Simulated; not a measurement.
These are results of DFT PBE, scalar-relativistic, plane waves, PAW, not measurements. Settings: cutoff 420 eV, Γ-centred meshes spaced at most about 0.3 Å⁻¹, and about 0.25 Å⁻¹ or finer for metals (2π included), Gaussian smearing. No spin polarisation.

All energies are static (0 K, no zero-point motion).

Two relaxed structures of Zr₂Si₂C:

1.

```yaml
crystal:
  lattice:
    - [4.54453, 0.00000, 0.00000]
    - [0.00000, 3.17115, 0.00000]
    - [-1.09286, 0.00000, 5.39096]
  atoms:
    - { symbol: Zr, position: [0.07875, 0.50000, 0.22584] }
    - { symbol: Zr, position: [0.46607, 0.00000, 0.75550] }
    - { symbol: Si, position: [0.95903, 0.50000, 0.72776] }
    - { symbol: Si, position: [0.57447, 0.00000, 0.26470] }
    - { symbol: C, position: [0.92168, 0.00000, 0.52619] }
```

2.

```yaml
crystal:
  lattice:
    - [3.86864, 0.00000, 0.00000]
    - [-1.38985, 5.79922, 0.00000]
    - [-0.75944, -1.81572, 7.55742]
  atoms:
    - { symbol: Zr, position: [0.33574, 0.78967, 0.59138] }
    - { symbol: Zr, position: [0.59372, 0.26344, 0.99066] }
    - { symbol: Zr, position: [0.66426, 0.21033, 0.40862] }
    - { symbol: Zr, position: [0.40628, 0.73655, 0.00934] }
    - { symbol: Si, position: [0.05616, 0.00808, 0.18209] }
    - { symbol: Si, position: [0.78822, 0.51907, 0.74232] }
    - { symbol: Si, position: [0.94384, 0.99192, 0.81791] }
    - { symbol: Si, position: [0.21178, 0.48093, 0.25768] }
    - { symbol: C, position: [0.35113, 0.82404, 0.30812] }
    - { symbol: C, position: [0.64887, 0.17596, 0.69188] }
```

**Question.** Which would you expect to be lower, and how large is the difference?

**Answer.** Cell 1 is lower, by 181 meV/atom. Cell 1 has space group Pm (No. 6), 15.5 Å³/atom and no gap on its mesh; cell 2 has space group P-1 (No. 2), 17.0 Å³/atom and no gap. Counting C or Si atoms around Zr (for each partner element, those within 1.25 times its shortest distance or 1.15 times the sum of covalent radii, where it is the nearest in units of that sum or under 1.3; a slash parts the counts of unlike sites), cell 1 has Zr 8 and cell 2 has Zr 7/8. The denser one is the lower, and pressure would at first widen the difference. Origin: cell 1 and cell 2, each invented, then shaken at random and relaxed again. The lowest form computed isn't among them: it has space group P-3m1 (No. 164), 15.9 Å³/atom and lies 263 meV/atom below the best shown.

Cells relaxed within their symmetry can be saddle points. Some candidate types were left out of the draw beforehand, so a known form may be missing.
